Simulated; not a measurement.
Theory: DFT PBE, scalar-relativistic, plane waves, PAW. All cells share a 420 eV cutoff and Γ-centred k meshes spaced at most about 0.3 Å⁻¹ (about 0.25 or finer for metals, 2π included). Spin is collinear in cells that carry moments; the others ran without spin or lost their moments.

Each guess is relaxed in cell and atoms at zero pressure, on a coarse mesh first where it starts far from rest and then on a converged one. The steps can't lower the symmetry of the start, but it can rise. Energies are static (0 K, no zero-point motion).

Two unrelaxed guesses for NbPdSe3:

A.

```
CELL_PARAMETERS angstrom
5.02666 0.00000 0.00000
-2.51333 4.35322 0.00000
0.00000 0.00000 6.52332
ATOMIC_POSITIONS crystal
Nb 0.00000 0.00000 0.50000
Pd 0.00000 0.00000 0.00000
Se 0.50000 0.00000 0.50000
Se 0.00000 0.50000 0.50000
Se 0.50000 0.50000 0.50000
```

B.

```
CELL_PARAMETERS angstrom
7.33986 0.00000 0.00000
-3.66993 6.35651 0.00000
0.00000 0.00000 4.78970
ATOMIC_POSITIONS crystal
Nb 0.00000 0.00000 0.00000
Pd 0.00000 0.00000 0.50000
Se 0.50000 0.00000 0.50000
Se 0.00000 0.50000 0.50000
Se 0.50000 0.50000 0.50000
```

**Question.** Where do they end, and which end is lower?

**Answer.** A ends lower, by 0.54 eV/atom. A: P6/mmm at 28.5 Å³/atom → P6/mmm at 26.7 Å³/atom; B: P6/mmm at 44.7 Å³/atom → P6/mmm at 27.5 Å³/atom. Counting Se atoms around Nb and Pd (those within 1.25 times the shortest such distance or 1.15 times the sum of covalent radii, 1.27 where that leaves under three; the shortest distance is added where it exceeds 1.18 times the sum of covalent radii), the end of A has Nb 6, Pd 12 from 3.7 Å and the end of B has Nb 12 from 3.8 Å, Pd 6. End of A. Conventional cell: a = 5.512 Å, c = 5.075 Å. Nb is surrounded by 2 Pd at 2.54 Å and 6 Se at 2.76 Å; Pd has 2 Nb at 2.54 Å; around Se lie 4 Se at 2.76 Å and 2 Nb at 2.76 Å. End of B. Conventional cell: a = 5.601 Å, c = 5.057 Å. Nb has 2 Pd at 2.53 Å; Pd is surrounded by 2 Nb at 2.53 Å and 6 Se at 2.80 Å; Se is surrounded by 2 Pd at 2.80 Å and 4 Se at 2.80 Å.

Ends held by symmetry can be saddle points. Neither end is the lowest form computed: that has space group P4mm (No. 99) and lies 0.81 eV/atom below the better end. Even the lowest of the cells shown lies +0.42 eV/atom against the elements. In P6/mmm at 26.7 Å³/atom an odd number of electrons in the primitive cell allows no gap without spin; a larger cell or a magnetic state could open one. A magnetic state wasn't ruled out in cells without spin, among them P6/mmm at 26.7 Å³/atom. The magnetic state reached may not be the lowest. Some types were kept out of the candidates beforehand, so the set may lack a known form.
